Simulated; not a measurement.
## YbS: computed DOS

Space group P6_3/mmc (No. 194). a = 4.734 Å, b = 4.734 Å, c = 5.571 Å, α = 90.00°, β = 90.00°, γ = 120.00°
```csv
atom,site,symmetry,x,y,z
Yb,2d,-6m2,0.3333,0.6667,0.7500
S,2c,-6m2,0.3333,0.6667,0.2500
```

The runs use the primitive cell with vectors (4.734, 0.000, 0.000), (-2.367, 4.099, 0.000), (0.000, 0.000, 5.571) Å, to which the k mesh refers.

The cell was built from the wurtzite type and relaxed in the same program, and has space group P6_3/mmc; it needn't be a known or the stable phase. The relaxation left the symmetry of that type.

Where the f shell is localised, expect the real compound to differ from this run without U.

Spin–orbit coupling is left out, though it moves levels of the heavy atoms by tenths of an eV or more.

Theory: DFT, PBE, all-electron LAPW, scalar-relativistic.

The runs use a Γ-centred 9×9×5 k mesh, Fermi–Dirac smearing of 0.05 eV, basis error target 0.5 meV/atom, no spin polarisation.

States per eV and cell, averaged over 0.4 eV, from -5.8 to 3.6 eV, with energies (bin centres) from the Fermi level; empty bins are left out. The partial columns, the largest 4 alone, are projections on Löwdin-orthogonalised atomic shells (those that the program's projection atoms carry: the occupied ones and, for some elements, an empty d or f shell; other empty shells have no column), summed over atoms of an element. Weights on diffuse s and p shells depend on that basis and aren't pure angular character.

| E (eV) | total | Yb 4f | S 3p | Yb 5d | Yb 6s |
| --- | --- | --- | --- | --- | --- |
| -5.7 | 1.56 | 0.01 | 0.99 | 0.35 | 0.18 |
| -5.3 | 3.75 | 0.02 | 2.49 | 0.71 | 0.42 |
| -4.9 | 3.35 | 0.03 | 2.38 | 0.51 | 0.34 |
| -4.5 | 3.25 | 0.02 | 2.54 | 0.50 | 0.10 |
| -4.1 | 11.21 | 0.10 | 8.93 | 1.92 | 0.03 |
| -3.7 | 5.94 | 0.16 | 4.77 | 0.92 | 0.02 |
| -3.3 | 0.92 | 0.05 | 0.79 | 0.07 | 0.00 |
| -2.9 | 0.01 | 0.00 | 0.01 | 0.00 | 0.00 |
| -0.5 | 58.35 | 57.49 | 0.05 | 0.63 | 0.08 |
| -0.1 | 11.72 | 11.34 | 0.15 | 0.21 | 0.01 |
| 0.3 | 0.54 | 0.07 | 0.03 | 0.43 | 0.01 |
| 0.7 | 2.04 | 0.14 | 0.12 | 1.57 | 0.10 |
| 1.1 | 3.28 | 0.15 | 0.21 | 2.39 | 0.27 |
| 1.5 | 3.31 | 0.12 | 0.26 | 2.11 | 0.44 |
| 1.9 | 2.18 | 0.06 | 0.19 | 1.48 | 0.21 |
| 2.3 | 2.05 | 0.04 | 0.14 | 1.40 | 0.22 |
| 2.7 | 3.38 | 0.03 | 0.17 | 2.11 | 0.55 |
| 3.1 | 3.46 | 0.02 | 0.15 | 2.15 | 0.52 |
| 3.5 | 4.74 | 0.02 | 0.27 | 2.88 | 0.67 |

Which of the resolved shells contributes most within 0.3 eV of the Fermi level?

Yb 4f, with 96 % of all states there; Yb 5d follows with 3 %.

Where is the centre of the filled Yb 4f states between -14 eV and the top of the filled states?

-0.39 eV from the Fermi level.

Cost: the run behind this (4 atoms in its input) took 3.5 min of wall time on one thread (processor not recorded). The program was a development build.
